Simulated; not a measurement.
**⁹¹Zr NMR of the central transition in Zr3N4 under strain**

Cell: a structure deposited in the COD, relaxed with PBE at fixed cell and then changed (z stretched by 2 %, ions relaxed).

```cif
data_structure
_symmetry_space_group_name_H-M 'P 1'
_symmetry_Int_Tables_number 1
_cell_length_a 5.8762
_cell_length_b 5.8762
_cell_length_c 5.8762
_cell_angle_alpha 110.010
_cell_angle_beta 110.010
_cell_angle_gamma 108.398
_cell_volume 156.15
loop_
_atom_site_label
_atom_site_type_symbol
_atom_site_fract_x
_atom_site_fract_y
_atom_site_fract_z
_atom_site_occupancy
Zr1 Zr 0.25000 0.62784 0.37784 1
Zr2 Zr 0.37216 0.25000 0.62216 1
Zr3 Zr 0.75000 0.87216 0.12216 1
Zr4 Zr 0.12784 0.75000 0.87784 1
Zr5 Zr 0.62500 0.37500 0.25000 1
Zr6 Zr 0.87500 0.12500 0.75000 1
N7 N 0.13289 0.13396 0.13406 1
N8 N 0.86604 0.50010 0.99893 1
N9 N 0.49990 0.99883 0.36594 1
N10 N 0.00117 0.86711 0.50107 1
N11 N 0.36711 0.50117 0.00107 1
N12 N 0.63396 0.63289 0.63406 1
N13 N 0.00010 0.36604 0.49893 1
N14 N 0.49883 0.99990 0.86594 1
```

Atoms are numbered from 1 in the order listed; like atoms form one site, named after its first atom.

Level of theory: DFT, PBE, plane waves and PAW, scalar-relativistic, 420 eV cutoff, Γ-centred 6×6×6 k-points, Fermi–Dirac smearing 0.02 eV.

⁹¹Zr has I = 5/2 and Q = -176.0 mb (Pyykkö 2018); at 23.5 T its Larmor frequency is ν₀ = 93.4 MHz. Only the quadrupole interaction is simulated: positions count from each site's isotropic chemical shift, and shift anisotropy, dipolar and J coupling are left out.

(1) Give C_Q, η, the quadrupolar product P_Q = |C_Q|(1 + η²/3)^½, the second-order isotropic shift and the breadth of the pattern (static powder) for each Zr site.

## Answers

(1) 

| site | first shell | C_Q (MHz) | η | P_Q (MHz) | δ_QIS (ppm) | breadth (kHz) |
| --- | --- | --- | --- | --- | --- | --- |
| Zr1 | 8 N at 2.23–2.48 Å | -43.2 | 0.31 | 43.9 | -1326 | 797 |
| Zr5 | 8 N at 2.22–2.50 Å | -55.3 | 0.00 | 55.3 | -2105 | 1024 |

δ_QIS = −(ν_Q²/30ν₀²)[I(I+1) − 3/4](1 + η²/3) × 10⁶ ppm with ν_Q = 3|C_Q|/[2I(2I−1)]; it falls as 1/B₀² in ppm, and the breadth as 1/B₀ in kHz.

An axis of threefold or higher order runs through Zr5, so V_zz lies along it and η is zero.

Without spin–orbit coupling (the program notes it for Zr) the gradients can shift by some per cent, and by up to a factor of two, as the program warns.

The relaxation (5 steps) took 36 s of wall time (2.2 min of CPU time) and 0.83 GiB at its peak, on 4 threads of Intel Xeon Platinum 8259CL CPU @ 2.50GHz (Skylake/Cascade Lake) (x86_64; 16 cores open to the job, memory cap 8.0 GiB, no GPU), a shared host with a load of 0.6 a core.
